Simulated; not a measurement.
**Charge transition levels of Cr started on a Sr site in rocksalt SrO**

Supercell of 64 atoms (a = 10.245 Å, b = 10.245 Å, c = 10.245 Å, α = 90.00°, β = 90.00°, γ = 90.00°), the single k point (¼, ¼, ¼) without its symmetry partners, the program with PAW and plane waves, without spin–orbit coupling. Each charge state was relaxed with PBEsol; where several starts ran, each row takes the lowest. The valence top and gap of the host come from its small cell on a dense mesh, with the band extrema sought between the mesh points, lined up by the mean potential. Energies hold the monopole and alignment terms (assumed dielectric constant 14.5) and put the Fermi level at the host's valence top.

PBEsol (host gap 3.20 eV):

```
charge  energy less that of q = +4 (eV)  moment (μB)  nearest atoms to the placed atom or the middle of the vacant sites (Å)
    +4                            0.000  0 (no spin)                          O 1.70, O 1.81, O 1.82, O 1.82, O 1.82, O 3.26
    +3                           -0.574          1.0                         O 1.73, O 1.73, O 1.75, O 1.75, Sr 3.25, O 3.25
    +2                            0.162          2.0                          O 1.81, O 1.81, O 1.84, O 1.84, O 3.22, O 3.22
    +1                            1.410          3.0                          O 1.88, O 1.88, O 1.88, O 2.84, O 2.85, O 2.87
     0                            3.703          4.0                          O 2.11, O 2.12, O 2.34, O 2.41, O 2.67, O 2.72
    −1                            6.363          5.0                       O 2.15, O 2.15, O 2.16, Sr 3.10, Sr 3.10, Sr 3.10
```

Q: Where do the PBEsol transition levels lie? A level (q/q′) is [E(q′) − E(q)]/(q − q′).

A: Among the charges computed, from the valence top: (+4/+3) at -0.57 eV, below the gap; (+3/+2) at 0.74 eV; (+2/+1) at 1.25 eV; (+1/0) at 2.29 eV; (0/−1) at 2.66 eV.

A level within a few tenths of an eV of an edge may be shallow, or near the edge only because that functional's gap is too small. A cell of this size at one k point can't place a shallow carrier.

Each state relaxed from few starts and may have missed a lower structure; the structure can change with the charge, also beyond the atoms listed.

The alignment term reaches 0.48 eV here, and the levels are uncertain by a good part of that.

A level outside the gap means that one of its two charge states isn't stable for a Fermi level in the gap, in this cell.

Cr on the Sr site is multivalent: the moments of 1 to 5 μB from q = +3 to −1 match formal Cr⁵⁺ (d¹) through Cr⁺ (d⁵), with each added electron entering the 3d shell in parallel spin. Near mid-gap the +1 state, Cr³⁺, is the stable one, while the (0/−1) level at 2.66 eV makes the centre a deep acceptor as well, probably helped by the exchange energy of the half-filled shell.

The shortest Cr–O distance grows with every added electron, as the ion becomes larger and its bonds less covalent. All these ions are small for the Sr cage, so Cr gains bonding by moving towards a few oxygens. This probably explains why Cr³⁺ has only three short bonds at 1.88 Å, although d³ ions normally favour a regular octahedron. In the neutral state, the uneven distances may combine such off-centring with the Jahn–Teller effect of high-spin d⁴. The levels don't show whether Cr prefers this site to an interstitial one.

Cost: 12 timed runs behind this took 0.3 to 44 s of wall time each (median 13 s), on 2 to 8 threads of Arm Neoverse V2 (where recorded), plus one NVIDIA GB200 or GB300 GPU for 8 of the runs. For example: PBEsol single point (6 runs), 0.3 to 30 s each on 2 to 8 threads, plus one NVIDIA GB300 GPU for 2 of the runs; PBEsol relaxation (5 runs, 64 atoms), 11 to 43 s each on one NVIDIA GB200 or GB300 GPU, with 8 threads. Launch command of the longest: `dft run in.yaml --threads 8 --pin off --max-ram 118750MiB --runs-dir r --events-out ev --progress --plain --backend cuda --devices 0,`. The times give a sense of scale, and aren't a controlled comparison. Some machines were shared, so the times are rough. The program was a development build.
